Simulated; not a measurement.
# TiTe, rocksalt type: two electronic states of one cell

Aim: solve TiTe, rocksalt type (a borrowed structure type, volume estimated) from each of its saved states, at one geometry and mesh, and see which is lowest and how they differ.

All numbers below are computed with an electronic-structure code (DFT, PBEsol, with U_eff = 2.32 eV on Ti d, plane waves, PAW).

### Step 1. The structure

It takes space group Fm-3m (No. 225, cubic). The conventional cell has a = 5.913 Å, b = 5.913 Å, c = 5.913 Å, α = 90.00°, β = 90.00°, γ = 90.00°. Ti (site symmetry m-3m) is surrounded by 6 Te at 2.96 Å. Te (site symmetry m-3m) is surrounded by 6 Ti at 2.96 Å.

Its coordinates follow in the input file.

The states: A, Ti1 up, Ti2 up (collinear spin); B, Ti1 up, Ti2 down (collinear spin). Each run reads its own saved solution as saved_state.

### Step 2. State A: the run

input.yaml

```yaml
crystal:
  lattice:
    - [5.91346281, 2.95673141, 2.95673141]
    - [2.95673141, 5.91346281, 2.95673141]
    - [2.95673141, 2.95673141, 5.91346281]
  atoms:
    - { symbol: Ti, position: [0.0, 0.0, 0.0], spin: 2.0 }
    - { symbol: Ti, position: [0.5, 0.5, 0.5], spin: 2.0 }
    - { symbol: Te, position: [0.25, 0.25, 0.25] }
    - { symbol: Te, position: [0.75, 0.75, 0.75] }
  symmetry: { detect: false, time_reversal: true }
kpoints:
  mp_grid: { grid: [6, 6, 6], shift: [0, 0, 0] }
magnetization:
  spin_polarized: true
scf:
  occupations: { method: fermi_dirac }
  lower_state_search: "off"
  max_iter: 200
hamiltonian:
  pseudopotentials: { kind: paw }
  xc: pbesol
  hubbard:
    projectors: all-electron-ortho-atomic
    sites: [{ species: Ti, l: d, u_eff: 2.32 }]
basis:
  ecutwfc: 420
  fft_grid_basis: typed
output:
  forces: true
  stress: true
  eigenvalues: true
  bader: true
  populations: true
  elf: true
  write_potential: true
  volumetric_format: npy
  dos:
    e_range: [-12, 8]
    de: 0.05
    projected: { site_lists: { Te: [Te], Ti: [Ti] } }
checkpoint:
  read: saved_state
```

The log of the run:

```text
Warning: checkpoint.read: basis.xc_grid differs: saved 1, current 2 (points along each axis for each point of the dense box; where the key is left out runs that use forces, runs that use the stress, dielectric runs by a finite field, finite-displacement phonons, runs of phonons.displacement_patterns under a GGA or a meta-GGA, phonons by method: dfpt, dielectric runs by the response, runs on support functions, runs on PAW files under a meta-GGA or a hybrid on one, runs at kind: all_electron or under a hybrid on a GGA, runs under a text's formulas of a gradient, and runs on PAW files that evaluate rPW86 or Becke's exchange or LYP's correlation can take a finer level, which can go by the root key accuracy; a number is taken as typed: the saved number, typed, holds this deck to the state's level, where the deck is accepted there); the SCF iterates at this deck's level from the saved density; a trajectory continued from that state goes on on another energy surface; basis.xc_grid: 1, typed and accepted, keeps it on the saved one
Warning: RAYON_NUM_THREADS=1 ignored (pool sized by the plan → 1); use --threads N
Ti: projections on atomic orbitals take those of the free atom [Ne] 3s2 3p6 3d2 4s2, of charge +0.00 (hamiltonian.pseudopotentials.projection_atoms); the dataset's partial waves leave at most 4.1e-7 of an orbital's norm unspanned inside its sphere
Te: projections on atomic orbitals take those of the free atom [Kr] 4d10 5s2 5p4, of charge +0.00 (hamiltonian.pseudopotentials.projection_atoms); the dataset's partial waves leave at most 7.8e-6 of an orbital's norm unspanned inside its sphere
Engine: dft, x86_64-unknown-linux-gnu
Pseudopotentials: kind: paw
Pseudopotential: Ti, paw, valence charge 12, recommended cutoff 420 eV (normal), Ti.paw
Pseudopotential: Te, paw, valence charge 16, recommended cutoff 420 eV (normal), Te.paw
Functional definition: PBEsol
  exchange = pbesol_x
  correlation = pbesol_c
Crystal: 4 atoms, lattice volume = 103.394 Å³
Basis set: ecut = 420 eV, 1973 PW (Γ), exchange–correlation on 100×100×100 points (8 copies of the dense FFT grid, shifted against one another)
Bands: 36, of which v1, the nominal top of the filled ones, is band 28 counted from 1 (27 counted from 0)
Symmetry: 1 space group operations
k-points: 112 of 216 (time reversal used)
Non-local potential: Ti, projectors of the file, l = 0: 3, l = 1: 2, l = 2: 3, l = 3: 1
Non-local potential: Te, projectors of the file, l = 0: 2, l = 1: 2, l = 2: 2, l = 3: 2
PAW form: soft (Blöchl's): semilocal exchange-correlation on the pseudo side does not see the compensation charge
PAW frozen core: Ti, regenerated for the run's functional, and the local potential with it (the file was generated under x = pbe(κ = 0.804, μ = 0.2195149727645171), c = pbe(β = 0.06672455060314922))
PAW frozen core: Te, regenerated for the run's functional, and the local potential with it (the file was generated under x = pbe(κ = 0.804, μ = 0.2195149727645171), c = pbe(β = 0.06672455060314922))
PAW one-centre angular grid: Ti, 590 points (default); XC on 64 Gauss nodes
PAW one-centre angular grid: Te, 590 points (default); XC on 64 Gauss nodes
Initial density: read from a saved state, or passed on in memory by an earlier SCF of this step, an earlier step, the calling program or the single point that the run made first
Starting moments: Σ|m| = 4 μB on 2 of 4 sites; this step starts from the density that it was given
Initial wavefunctions: pseudopotential atomic-orbital guess
Functional: x = pbesol(κ = 0.804, μ = 0.12345679012345678), c = pbesol(β = 0.046)
iter 1 solved again at ethr=2.48e-6 eV; its pass at ethr=3.10e-3 eV (dr2=1.39e-3 eV) is discarded
SCF iter   1: F=—  HF=-18749.246619 eV  |F-HF|=—  |Δ(HF+E_count)|=         —  Δρ=4.24e-3 (↑4.24e-3 ↓3.83e-4)  dr2=1.29e-3  dr2_m=4.42e-3  M=3.998 μB ∫|m|=4.150 μB  β_m=0.30  ethr=2.48e-6  ⟨swp⟩=2.9  Hψ=50099  notcnv=0
preconditioner: auto → Resta (q_TF=auto, 2.463 Å⁻¹)  ε∞=6.7  [insulator: Δε(μ)=0.750 eV  Ē_g=6.829 eV  σ=0.100 eV  W_gap=0.94  n_scr=28 (ndim 8)  ℏωp=16.3 eV  f_vac=0.000  D(μ)=0.04/eV (n_scr^D=0)  ε∞_Penn≈6.7]
spin=Collinear: Resta preconditioning applied to the charge; magnetization (m = ρ↑ − ρ↓) channel mixes plain (no charge-response kernel on spin).
SCF iter   2: F=—  HF=-18749.286832 eV  |F-HF|=—  |Δ(HF+E_count)|=   4.02e-2  Δρ=2.99e-3 (↑2.99e-3 ↓2.66e-4)  dr2=6.07e-4  dr2_m=2.17e-3  M=3.998 μB ∫|m|=4.152 μB  β_m=0.30  ethr=2.30e-6  ⟨swp⟩=2.0  Hψ=10084  notcnv=0
SCF iter   3: F=—  HF=-18749.310726 eV  |F-HF|=—  |Δ(HF+E_count)|=   2.39e-2  Δρ=1.28e-3 (↑1.28e-3 ↓7.14e-4)  dr2=4.05e-5  dr2_m=9.37e-4  M=3.998 μB ∫|m|=4.154 μB  β_m=1.00  ethr=1.08e-6  ⟨swp⟩=2.0  Hψ=11732  notcnv=0
SCF iter   4: F=—  HF=-18749.330257 eV  |F-HF|=—  |Δ(HF+E_count)|=   1.95e-2  Δρ=6.75e-5 (↑6.75e-5 ↓4.08e-5)  dr2=1.29e-5  dr2_m=6.67e-7  M=3.998 μB ∫|m|=4.156 μB  β_m=0.30  ethr=7.24e-8  ⟨swp⟩=2.0  Hψ=15125  notcnv=0
SCF iter   5: F=—  HF=-18749.330270 eV  |F-HF|=—  |Δ(HF+E_count)|=   1.32e-5  Δρ=4.65e-5 (↑4.65e-5 ↓3.08e-5)  dr2=7.11e-6  dr2_m=3.36e-7  M=3.998 μB ∫|m|=4.156 μB  β_m=0.30  ethr=2.30e-8  ⟨swp⟩=1.5  Hψ=8324  notcnv=0
Mixer restart at iter 5: flushing history
spin-set hold released at iteration 5 (site moments contracting): the magnetisation degrees of freedom join the quasi-Newton model from the next iteration; the mixer history was flushed
SCF iter   6: F=—  HF=-18749.330277 eV  |F-HF|=—  |Δ(HF+E_count)|=   6.86e-6  Δρ=3.45e-5 (↑3.45e-5 ↓2.44e-5)  dr2=4.40e-6  dr2_m=1.85e-7  M=3.998 μB ∫|m|=4.156 μB  β_m=0.65  ethr=1.27e-8  ⟨swp⟩=1.0  Hψ=8068  notcnv=0
SCF iter   7: F=—  HF=-18749.330284 eV  |F-HF|=—  |Δ(HF+E_count)|=   7.15e-6  Δρ=1.10e-5 (↑1.10e-5 ↓5.89e-6)  dr2=2.07e-7  dr2_m=2.55e-8  M=3.998 μB ∫|m|=4.156 μB  β_m=0.82  ethr=7.86e-9  ⟨swp⟩=2.0  Hψ=10244  notcnv=0
SCF iter   8: F=-18749.330284 eV  HF=-18749.330284 eV  |F-HF|=1.56e-8  |Δ(HF+E_count)|=   1.52e-7  Δρ=4.77e-6 (↑4.77e-6 ↓1.70e-6)  dr2=1.95e-8  dr2_m=4.79e-9  M=3.998 μB ∫|m|=4.156 μB  ethr=1.79e-10  ⟨swp⟩=8.9  Hψ=46142  notcnv=0
SCF 1 converged in 8 iterations: F = -18749.330284 eV  dr2 = 1.95e-8
SCF converged after 8 iterations
Magnetization: 3.9978 μB (29.9989 up, 26.0011 down)
Absolute magnetization: 4.1560 μB (∫|ρ↑−ρ↓|, with the PAW one-centre terms)
Spin contamination: 0.0223 ħ² per cell (⟨S²⟩ above its minimum at these occupations)
Per-site moments (μB) at R_I (Å): [(1.692349754785552, 1.2196517035312502), (1.6923497302577806, 1.2196517035312493), (-0.03428314335834224, 1.2196517035312502), (-0.03428314345259061, 1.2196517035312493)]
Free energy (F): -18749.330284 eV
Harris-Foulkes:  -18749.330284 eV  (|F-HF|=1.56e-8)
Internal energy: -18749.327670 eV  (E = F + TS)
E sigma→0 (E₀):  -18749.328977 eV
Entropy (-TS):   -0.002615 eV (-0.654 meV/atom)
Fermi energy:    10.859890 eV
--- Per-component energies (eV) ---
  E_band       = -853.111153
  E_kinetic    = 905.690652
  E_local      = -4245.816303  (includes V_loc(G=0)·N_el)
  E_nonlocal   = -585.415776
  E_hartree    = 2317.453488
  E_xc         = -438.542418
  E_vxc        = -449.278441  (∫ρ·V_xc dr)
  E_hubbard    = 1.777892  (on-site DFT+U / exact-exchange correction)
  E_vhub       = -2.826370  (the Hubbard potential's part of the band-sum identity)
  E_paw        = -11220.765410  (= ΣΔE_a)
  E_vpaw       = -1110.368821  (= ΣTr[D̂ρ^β])
  E_aug_tail   = -0.000222  (compensation charges beyond the density's cutoff)
  E_ewald      = -5484.737970
  E_core_change = 1.028399  (= ΣΔE_core)
  E_smearing   = -0.002615  (= −TS)
  E_closure    = 0.000000  (closes the sum)
  Σ components = -18749.330284   (vs F -18749.330284, Δ=0.00e0)
--- Forces (eV/Å), atoms counted from 1 ---
  atom   1  Ti    -0.00000000    -0.00000000    -0.00000002
  atom   2  Ti     0.00000001     0.00000001    -0.00000001
  atom   3  Te     0.00000003     0.00000002     0.00000003
  atom   4  Te    -0.00000003    -0.00000005    -0.00000004
  max |Σ_I F_I| component: 3.47e-8 eV/Å
--- Stress (GPa, compression-positive) ---
       -0.878594       0.159420       0.159420
        0.159520      -0.879605      -0.176220
        0.159520      -0.176220      -0.879607
  P = ⅓ Tr σ = -0.8793 GPa (-8.793 kbar)
--- Band table (eV; the first three rows and the last of 224) ---
  k-point 0 ↑: bands = ["-46.8307", "-46.8301", "-26.1076", "-26.1076", "-26.1027", "-26.1026", "-26.0877", "-26.0865", "-26.0829", "-26.0828", "-26.0820", "-26.0804", "-23.3621", "-23.3598", "-23.1770", "-23.1632", "-23.1627", "-23.1582", "-1.8866", "-0.6889", "4.6932", "7.5170", "7.9603", "8.8555", "8.8557", "9.7246", "9.7247", "9.7359", "9.9715", "10.2707", "11.2097", "11.2913", "11.2913", "12.1074", "12.9112", "13.0282"]
  k-point 1 ↑: bands = ["-46.8305", "-46.8299", "-26.1070", "-26.1060", "-26.1044", "-26.1028", "-26.0875", "-26.0865", "-26.0827", "-26.0823", "-26.0816", "-26.0805", "-23.3624", "-23.3617", "-23.1756", "-23.1652", "-23.1624", "-23.1623", "-1.6668", "-0.6194", "5.0287", "7.0532", "7.8782", "7.8837", "8.3750", "8.8596", "9.5123", "9.8435", "9.9137", "10.2177", "11.3815", "11.7480", "12.0134", "12.0713", "12.6535", "13.5949"]
  k-point 2 ↑: bands = ["-46.8300", "-46.8296", "-26.1066", "-26.1058", "-26.1043", "-26.1034", "-26.0871", "-26.0865", "-26.0821", "-26.0811", "-26.0808", "-26.0806", "-23.3647", "-23.3637", "-23.1724", "-23.1704", "-23.1692", "-23.1624", "-1.1214", "-0.5012", "5.7707", "6.1708", "6.2296", "7.6221", "7.8528", "8.2630", "9.5287", "9.5499", "10.0112", "10.2112", "11.6742", "11.8941", "12.1175", "12.2740", "12.8664", "12.9710"]
  k-point 111 ↓: bands = ["-45.3060", "-45.3060", "-26.1127", "-26.1127", "-26.1127", "-26.1127", "-26.0982", "-26.0982", "-26.0900", "-26.0900", "-26.0892", "-26.0892", "-22.0947", "-22.0947", "-21.5147", "-21.5147", "-21.5045", "-21.5045", "-1.3082", "-1.3082", "7.0561", "7.0561", "8.8060", "8.8060", "8.8238", "8.8238", "12.5157", "12.5157", "12.8971", "12.8971", "13.0305", "13.0305", "13.6765", "13.6765", "13.8917", "13.8917"]
Occupation matrices written to <dir>
--- Löwdin populations: 4 sites ---
  site symbol       q [e]    m [muB]
     0     Ti     11.2986     2.0389
     1     Ti     11.2986     2.0389
     2     Te     16.5960    -0.0767
     3     Te     16.5960    -0.0767
  spilling = 0.003765 (of n_electrons = 56.000000)
--- Bader charges: 4 sites ---
  site symbol  charge [e]  shift [e]    m [muB]
     0     Ti      1.2114     0.0035     1.8207
     1     Ti      1.2114     0.0035     1.8207
     2     Te     -1.2114     0.0035     0.1782
     3     Te     -1.2114     0.0035     0.1782
  estimated error of the sums over rays = 4.3e-4 e
```

It took 2.4 min on 1 thread of an x86-64 CPU, shared host; peak memory 1.1 GiB.

### Step 3. What state A looks like

States per cell by energy window, from dos.tsv and pdos.tsv (tetrahedra; eV from the Fermi level):

```tsv
from	to	total	up	down	Te p	Ti s	Ti d
-6.0	-5.0	1.41	1.11	0.29	0.96	0.25	0.15
-5.0	-4.0	2.63	1.16	1.47	1.99	0.26	0.26
-4.0	-3.0	3.62	2.15	1.48	2.69	0.10	0.73
-3.0	-2.0	4.04	1.58	2.47	3.01	0.03	0.94
-2.0	-1.0	2.54	2.25	0.29	0.56	0.05	1.87
-1.0	0.0	1.76	1.76	0.00	0.28	0.03	1.43
0.0	1.0	1.21	1.04	0.17	0.02	0.10	1.00
```

On the mesh the valence top lies at -0.47 eV and the conduction bottom at 0.29 eV on this scale. The bands computed are complete only to about 1.9 eV above the Fermi level.

By element, from the tables in the log (a charge is positive for electrons lost): Löwdin charges also hold the electrons that the projection spills.

```tsv
element	atoms	Bader charge (e)	Bader volume (Å³)	Löwdin charge (e)	Bader moment, size (μB)
Ti	2	+1.21	14.6	+0.70	1.82
Te	2	-1.21	37.1	-0.60	0.18
```

Löwdin charges rest on a small set of atomic orbitals that misses 0.4 % of the electrons, so they need not add up to the cell's charge and can differ from Bader's even in sign.

Eigenvalues of the corrected shells' occupation matrices:

```tsv
atom	shell	spin	eigenvalues
Ti1	d	up	0.07 0.18 0.18 0.97 0.97
Ti1	d	down	0.03 0.03 0.04 0.14 0.14
Ti2	d	up	0.07 0.18 0.18 0.97 0.97
Ti2	d	down	0.03 0.03 0.04 0.14 0.14
```

The main site moments: Ti1 up, Ti2 up.

(Continued in part 2 of 2.)
